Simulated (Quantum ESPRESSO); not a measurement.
Wanted: the native input for a Quantum ESPRESSO 7.5 run.

```
Task                        : single point
Functional                  : LDA
Potentials or basis         : GBRV 1.5 LDA
Cutoff                      : 612 eV
Density cutoff              : 4898 eV
k mesh                      : 5 × 5 × 4
Occupations                 : gaussian, width 0.05 eV
Spin                        : collinear spin, antiferromagnetic start
Starting moments            : [2.0, -2.0, 0.0, 0.0] μB
Hubbard terms               : Ti d U = 4 eV
Hubbard projectors          : ortho-atomic
Double                      : 6
Start of the occupations    : atomic
Moments locked              : none
Magnetic state asked for    : afm
Form of the LDA correlation : PZ81
Formal shell electrons      : 1 d2, 2 d2
SCF threshold               : 1.6e-07 Ry
Most SCF iterations         : 100
Mixing ndim                 : 20
Mixing beta                 : 0.7
```

The system is TiS.

```
Ti S
1.0
     4.04532    0.00000    0.00000
    -2.02266    3.50335    0.00000
     0.00000    0.00000    5.63819
Ti S
2 2
Direct
  0.00000 0.00000 0.00000
  0.00000 0.00000 0.50000
  0.33333 0.66667 0.25000
  0.66667 0.33333 0.75000
```

The cell comes from a database or a generator and needn't be the stable form of this composition.

These files were run (other wordings do the same):

pw.in

```
&CONTROL
  calculation = 'scf'
  prefix = 'pwscf'
  outdir = './tmp'
  pseudo_dir = './pseudo'
  tprnfor = .true.
  tstress = .true.
  disk_io = 'nowf'
/
&SYSTEM
  ibrav = 0
  nat = 4
  ntyp = 3
  ecutwfc = 45
  ecutrho = 360
  nbnd = 29
  occupations = 'smearing'
  smearing = 'gaussian'
  degauss = 0.00367493
  nspin = 2
  starting_magnetization(1) = 0.1667
  starting_magnetization(2) = -0.1667
  starting_magnetization(3) = 0
/
&ELECTRONS
  conv_thr = 1.6d-07
  electron_maxstep = 100
  mixing_beta = 0.7
  mixing_ndim = 20
/
ATOMIC_SPECIES
Ti1   47.8670 ti_lda_v1.4.uspp.F.UPF
Ti2   47.8670 ti_lda_v1.4.uspp.F.UPF
S     32.0600 s_lda_v1.4.uspp.F.UPF
CELL_PARAMETERS angstrom
   4.0453214600    0.0000000000    0.0000000000
  -2.0226607300    3.5033511500    0.0000000000
   0.0000000000    0.0000000000    5.6381877400
ATOMIC_POSITIONS crystal
Ti1    0.0000000000    0.0000000000    0.0000000000
Ti2    0.0000000000    0.0000000000    0.5000000000
S      0.3333333333    0.6666666667    0.2500000000
S      0.6666666667    0.3333333333    0.7500000000
K_POINTS automatic
5 5 4 0 0 0
HUBBARD {ortho-atomic}
U Ti1-3d 4.0
U Ti2-3d 4.0
```

Potentials or basis: GBRV 1.5 LDA.

Run with:

```sh
$ OMP_NUM_THREADS=1 mpirun -n 2 pw.x -nk 2 -in pw.in > pw.out
```

Results of the run:

The pressure is -11.9 GPa and the band gap on the k mesh is none (metal or under the smearing width). The net moment is 0.00 μB per cell and the absolute moment is 3.44 μB per cell. The site moments are Ti +1.42, -1.42; S +0.00 μB and the valence electrons inside the program's atomic spheres are Ti 10.09; S 4.93.

Caveat: the k mesh is coarse.

It took 55 s on 2 MPI ranks on Arm Neoverse V2 (shared host), peak memory 0.48 GiB a rank.
